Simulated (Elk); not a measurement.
## Eigenvalues along a path: a virtual crystal with nuclear charges 74.47

```
cell (Å)
  0.0000 1.9421 1.9421
  1.9421 0.0000 1.9421
  1.9421 1.9421 0.0000
atom  nuclear charge  fractional position
  1  74.47  0.0000 0.0000 0.0000
```

The cell is a prototype at a set volume, not relaxed; it needn't be the stable phase.

Level of theory: DFT with PBE, scalar-relativistic, in Elk 11.2.3 (with local patches); a Γ-centred 17×17×17 k mesh, Fermi–Dirac smearing of 0.054 eV, R·Kmax = 7.5, lmax = 8, sphere radii Z=74.47 2.40 bohr, no spin polarisation. all-electron APW+lo with Dirac cores.

This run: fcc structure.

Fractional nuclear charges stand for the mean of neighbouring elements (virtual-crystal approximation).

Spin–orbit coupling is left out of the bands (the Dirac cores keep it), which matters for the heavy atoms. Elk's basis wasn't converged run by run.

Path points, in fractions of the reciprocal vectors: Γ (0.000, 0.000, 0.000), X (0.500, 0.000, 0.500), U (0.625, 0.250, 0.625), K (0.375, 0.375, 0.750), L (0.500, 0.500, 0.500), W (0.500, 0.250, 0.750). The distance column jumps between branches of the path. Levels in eV from the Fermi level; bands 12 to 17, counted from the lowest band of the run. The gap is zero.

```
# k(1/Å) point b12 b13 b14 b15 b16 b17
0.000 Γ -9.85 -1.28 -1.28 -1.28 2.19 2.19
0.231 - -9.51 -1.60 -1.08 -1.08 1.78 2.30
0.462 - -8.58 -2.41 -0.47 -0.47 0.76 2.62
0.693 - -7.29 -3.38 -0.34 0.52 0.52 3.12
0.924 - -6.25 -4.29 -0.67 1.84 1.84 3.71
1.155 - -6.12 -5.00 0.48 3.40 3.40 4.30
1.387 - -6.42 -5.44 2.34 4.77 5.00 5.00
1.618 X -6.58 -5.60 3.33 4.94 5.81 5.81
1.808 - -6.39 -5.42 2.35 4.46 5.66 6.97
1.999 - -5.94 -4.89 0.86 3.40 5.23 8.95
2.190 U -5.36 -4.10 -0.48 2.29 4.52 8.18
3.180 K -5.36 -4.10 -0.48 2.29 4.52 8.18
3.395 - -4.63 -3.39 -1.67 1.25 3.57 7.39
3.609 - -4.22 -3.06 -2.48 0.57 2.54 7.29
3.824 - -4.95 -2.90 -2.31 0.26 1.50 6.38
4.038 - -6.23 -2.90 -1.43 0.36 0.56 4.63
4.253 - -7.58 -2.57 -0.82 -0.21 0.80 3.09
4.467 - -8.76 -2.02 -0.80 -0.79 1.39 2.32
4.681 - -9.56 -1.51 -1.16 -1.12 1.95 2.18
4.896 Γ -9.85 -1.28 -1.28 -1.28 2.19 2.19
5.129 - -9.51 -1.52 -1.12 -1.12 2.05 2.05
5.363 - -8.60 -2.01 -0.82 -0.82 1.88 1.88
5.596 - -7.46 -2.22 -0.79 -0.79 2.29 2.29
5.830 - -6.73 -1.53 -1.08 -1.08 3.36 3.36
6.063 - -6.55 -1.40 -1.40 -0.13 4.47 4.47
6.297 L -6.55 -1.52 -1.52 0.66 4.97 4.97
6.487 - -6.32 -1.82 -1.32 0.29 4.90 5.52
6.678 - -5.70 -2.55 -0.73 -0.50 4.69 6.78
6.869 - -4.82 -3.37 -1.36 0.15 4.41 8.26
7.059 - -4.05 -3.87 -2.07 0.94 4.45 9.65
7.250 - -4.49 -3.05 -2.53 1.02 5.25 9.95
7.441 W -4.64 -2.70 -2.70 0.85 5.79 11.08
7.643 - -5.04 -3.92 -1.20 1.53 5.81 10.28
7.845 - -5.79 -4.84 0.47 2.99 5.81 8.68
8.047 - -6.37 -5.41 2.21 4.36 5.80 6.93
8.249 X -6.58 -5.60 3.33 4.94 5.81 5.81
```

Time and hardware: the Elk run behind this took 25 s of wall time on one thread of Arm Neoverse V2. Command: `OMP_NUM_THREADS=1 elk`. The host was shared, so the time is rough.
